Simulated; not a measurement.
Computed with an electronic-structure code, DFT PBE, scalar-relativistic, plane waves, PAW. Cutoff 420 eV, Γ-centred meshes of about 0.25 Å⁻¹ or finer for metals and 0.3 Å⁻¹ for insulators (2π included), Gaussian smearing. No spin polarisation.

Relaxed structures of BeCd3S4, with energies over the first row. Coordination counts S atoms around Be and Cd (those within 1.25 times the shortest such distance or 1.15 times the sum of covalent radii).

```json
{"#": "1", "form": "Pmn2_1", "sites": "Be 2a; Cd 4b, 2a; S 2a, 2a, 4b", "V (Å³/atom)": "22.5", "coordination": "Be 4, Cd 4", "ΔE (meV/atom)": "0"}
{"#": "2", "form": "I-42m", "sites": "Be 2a; Cd 4d, 2b; S 8i", "V (Å³/atom)": "22.5", "coordination": "Be 4, Cd 4", "ΔE (meV/atom)": "7"}
{"#": "3", "form": "P-4m2", "sites": "Be 1a; Cd 1d, 2f; S 2g, 2g", "V (Å³/atom)": "22.7", "coordination": "Be 4, Cd 4", "ΔE (meV/atom)": "54"}
{"#": "4", "form": "P-43m", "sites": "Be 1a; Cd 3d; S 4e", "V (Å³/atom)": "29.8", "coordination": "Be 4, Cd 4", "ΔE (meV/atom)": "124"}
```

A further structure, relaxed alike:

```
Be Cd S
1.0
     5.65169    0.00000    0.00000
     0.00000    5.65169    0.00000
     0.00000    0.00000    5.65169
Be Cd S
1 3 4
Direct
  0.00000 0.00000 0.00000
  0.50000 0.00000 0.50000
  0.00000 0.50000 0.50000
  0.50000 0.50000 0.00000
  0.77920 0.77920 0.22080
  0.77920 0.22080 0.77920
  0.22080 0.77920 0.77920
  0.22080 0.22080 0.22080
```

Task: Place it among the others.

Result: It falls between rows 2 and 3, 26 meV/atom above row 1, with space group P-43m (No. 215) and 22.6 Å³/atom. Counting S atoms around Be and Cd, this cell and row 1 both have Be 4, Cd 4. Be is surrounded by 4 S at 2.16 Å; Cd has 4 S at 2.56 Å; S has 1 Be at 2.16 Å and 3 Cd at 2.56 Å.

With atoms moved at random, row 1, row 2 and the further cell came back. Row 3 and row 4 had no clear such test and can be saddle points.

Cost: 5 of the runs behind this (PBE cell relaxation; inputs of 8 to 16 atoms) needed 61 s to 5.2 min of wall time each (median 2.3 min), on one thread of Intel Xeon Platinum 8259CL (Skylake/Cascade Lake). Launch command: `dft run input.yaml --threads 1 --pin off --max-ram 2560MiB --backend cpu --events-out ev --progress --plain --runs-dir out`. The hosts were shared, and the program was a development build.
